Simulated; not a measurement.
Theory: DFT PBE, scalar-relativistic, plane waves, PAW. All cells share a 420 eV cutoff and Γ-centred k meshes spaced about 0.3 Å⁻¹ or finer (0.25 for metals, 2π included). No spin polarisation.

Relaxed structures of LaAl3N2, with energies over the first row. Coordination counts N atoms around Al and La (those within 1.25 times the shortest such distance or 1.15 times the sum of covalent radii, 1.27 where that leaves under three; a plus sign parts nearer from farther groups; the shortest distance is added where it exceeds 1.18 times the sum of covalent radii; a slash parts the counts of unlike sites).

```tsv
#	form	sites	V (Å³/atom)	coordination	ΔE (meV/atom)
1	P-3m1	La 1a; Al 2d, 1b; N 2d	14.4	La 6, Al 3/6 from 3.6 Å	0
2	I4mm	La 2a; Al 4b, 2a; N 2a, 2a	16.0	La 1+1, Al 1/4	160
```

A further structure, relaxed alike:

```cif
data_structure
_symmetry_space_group_name_H-M 'P3m1'
_symmetry_Int_Tables_number 156
_cell_length_a 3.1447
_cell_length_b 3.1447
_cell_length_c 10.5698
_cell_angle_alpha 90.000
_cell_angle_beta 90.000
_cell_angle_gamma 120.000
_cell_volume 90.52
loop_
_atom_site_label
_atom_site_type_symbol
_atom_site_symmetry_multiplicity
_atom_site_Wyckoff_symbol
_atom_site_fract_x
_atom_site_fract_y
_atom_site_fract_z
_atom_site_occupancy
La1 La 1 a 0.00000 0.00000 0.97726 1
Al1 Al 1 c 0.66667 0.33333 0.23829 1
Al2 Al 1 a 0.00000 0.00000 0.48127 1
Al3 Al 1 b 0.33333 0.66667 0.71241 1
N1 N 1 c 0.66667 0.33333 0.41727 1
N2 N 1 b 0.33333 0.66667 0.17350 1
```

Task: Place it among the others.

Result: It is the lowest, 50 meV/atom below row 1, with space group P3m1 (No. 156) and 15.1 Å³/atom. Counting N atoms around Al and La, this cell has La 3, Al 3/3 from 3.6 Å/4 and row 1 has La 6, Al 3/6 from 3.6 Å. Around La lie 3 N at 2.76 Å, 6 La at 3.14 Å and 6 Al at 3.30–3.34 Å; Al on its first site is surrounded by 4 N at 1.89–1.94 Å, 9 Al at 3.14–3.15 Å and 3 La at 3.30 Å; Al on its second site has 3 N at 1.94 Å and 12 Al at 3.04–3.15 Å; around N on its first site lie 4 Al at 1.89–1.94 Å, 9 N at 3.14–3.15 Å and 12 Al at 3.61–3.69 Å; 2 more sites not described.

The further cell has imaginary phonons (to 93i cm⁻¹), so it is a saddle point at this level. A kick in its own cell came back all the same. With atoms moved at random, row 1 came back. Row 2 had no clear such test and can be a saddle point. Some structure types and database cells were kept out of the candidates from the start, so a known form may be missing.

Wall-clock times, where recorded: PBE cell relaxation (3 runs, 6 atoms), 16 to 61 s each on one thread; PBE phonon run, 3 min on 3 threads. They ran on AMD EPYC 9R45 (Zen 5). Launch command of the longest: `dft run input.yaml --threads 3 --pin off --max-ram 7680MiB --backend cpu --events-out ev --progress --plain --runs-dir out`. This isn't a like-for-like benchmark. The hosts were shared with other jobs. The program was a development build.
